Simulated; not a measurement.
# What a trial cell of Y3Se2 relaxes into

Computed with an electronic-structure code, DFT PBE, scalar-relativistic, plane waves, PAW. Cutoff 420 eV, Γ-centred k mesh, Gaussian smearing, no spin polarisation in the final step.

Y3Se2 was placed on the anti-tetradymite structure type (R-3m, No. 166), with Se in place of Bi, Y in place of Te, at a guessed volume.

```
CELL_PARAMETERS angstrom
2.02972 1.17186 9.40879
-2.02972 1.17186 9.40879
0.00000 -2.34372 9.40879
ATOMIC_POSITIONS crystal
Y 0.00000 0.00000 0.00000
Y 0.20950 0.20950 0.20950
Y 0.79050 0.79050 0.79050
Se 0.40000 0.40000 0.40000
Se 0.60000 0.60000 0.60000
```

Cell and atoms relax at zero pressure; the relaxation can't lower the symmetry of the start. After a coarse first stage the cell is made exact in the group found at 0.06 Å.

Energies over the elements count from the elements' standard structures at the same level, with no empirical corrections.

Task: Which crystal results?

Result: It keeps R-3m (No. 166). The result has the tetradymite structure. Conventional cell: a = 3.941 Å, c = 29.735 Å. Y on Wyckoff site a (1 atom of the primitive cell) is coordinated by 6 Se at 2.86 Å; around Y on Wyckoff site c (2 atoms of the primitive cell) lie 3 Se at 2.91 Å; Se is coordinated by 6 Y at 2.86–2.91 Å.

```xyz
5
Lattice="1.9703 1.1376 9.9115 -1.9703 1.1376 9.9115 0.0000 -2.2751 9.9115" Properties=species:S:1:pos:R:3 pbc="T T T"
Y     0.0000    0.0000    0.0000
Y     0.0000    0.0000    6.3521
Y     0.0000    0.0000   23.3824
Se    0.0000    0.0000   11.6493
Se    0.0000    0.0000   18.0852
```

Task: What are its volume, energy, density and gap?

Result: The volume per atom is 26.66 Å³. The density is 5.29 g/cm³, the energy over the elements is -1.42 eV/atom and the gap on the 12×12×12 mesh is 0 eV (a metal).

The final run used a 12×12×12 mesh on its 5-atom cell and 0.10 eV smearing. For metals, differences of a few meV/atom aren't resolved. A structure relaxed within its symmetry needn't be a true minimum.

Cost: 3 runs of about 4.9 core-minutes in all, on Arm Neoverse V2 (shared hosts).